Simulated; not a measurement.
Theory: DFT PBE, scalar-relativistic, plane waves, PAW. Settings: cutoff 420 eV, Γ-centred meshes spaced at most about 0.3 Å⁻¹, and about 0.25 Å⁻¹ or finer for metals (2π included), Gaussian smearing. No spin polarisation.

These are static total energies at zero pressure.

Two forms of AlGa₃N₂ were relaxed alike.

A.

```
CELL_PARAMETERS angstrom
4.81641 0.00000 0.00000
0.00000 3.21447 0.00000
-0.01422 0.00000 5.83856
ATOMIC_POSITIONS crystal
Al 0.25104 0.50000 0.26193
Ga 0.91826 0.00000 0.93024
Ga 0.40968 0.50000 0.68677
Ga 0.75385 0.00000 0.35846
N 0.14839 0.50000 0.94412
N 0.64378 0.00000 0.69348
```

B.

```
CELL_PARAMETERS angstrom
1.49016 0.86034 10.29651
-1.49016 0.86034 10.29651
0.00000 -1.72068 10.29651
ATOMIC_POSITIONS crystal
Al 0.50000 0.50000 0.50000
Ga 0.75431 0.75431 0.75431
Ga 0.24569 0.24569 0.24569
Ga 0.00000 0.00000 0.00000
N 0.86993 0.86993 0.86993
N 0.13007 0.13007 0.13007
```

Problem. Which form is favoured at zero pressure, and by what margin per atom?

Solution. B is lower, by 121 meV/atom. A has space group Pm (No. 6), 15.1 Å³/atom and no gap on its mesh; B has space group R-3m (No. 166), 13.2 Å³/atom and no gap. Counting N atoms around Al and Ga (those within 1.25 times the shortest such distance or 1.15 times the sum of covalent radii; a plus sign parts nearer from farther groups; the shortest distance is added where it is long for a bond; a slash parts the counts of unlike sites), A has Al 1, Ga 1/3 and B has Al 6, Ga 3/2+12 from 4.0 Å. Both come from invented guesses. The lowest form computed isn't among them: it has space group P3m1 (No. 156), 14.0 Å³/atom and lies 267 meV/atom below the best shown.

No dispersion correction is applied, so the spacing and binding between layers, chains or molecules are poorly described (R-3m), and this can change margins and order among such cells. Cells relaxed within their symmetry can be saddle points. Some structure types and database cells were kept out of the candidates from the start, so a known form may be missing.

B lies 121 meV/atom below A, most likely because it makes better use of aluminium's strong affinity for nitrogen. Al has 6 N neighbours in B but only 1 in A, where Ga takes up most of the bonding to nitrogen and Al is left largely among metal atoms. B also gathers its surplus gallium into a separate sheet with no N in bonding range, in effect a nitride slab alternating with metal.

Formal charges would balance with trivalent Al and, on average, monovalent Ga, so the missing gap does not follow from electron count. It probably reflects broad, overlapping Ga s and p bands in the metal-rich regions.

B is nevertheless not the ground state, as the P3m1 form is 267 meV/atom lower. Octahedral Al is typical of compressed nitrides, whereas AlN and GaN prefer tetrahedral bonding at ambient pressure, which may be part of B's penalty. Being the densest of the three, B should gain on both rivals under compression. Stability against separation into the binary nitrides and gallium metal remains untested.
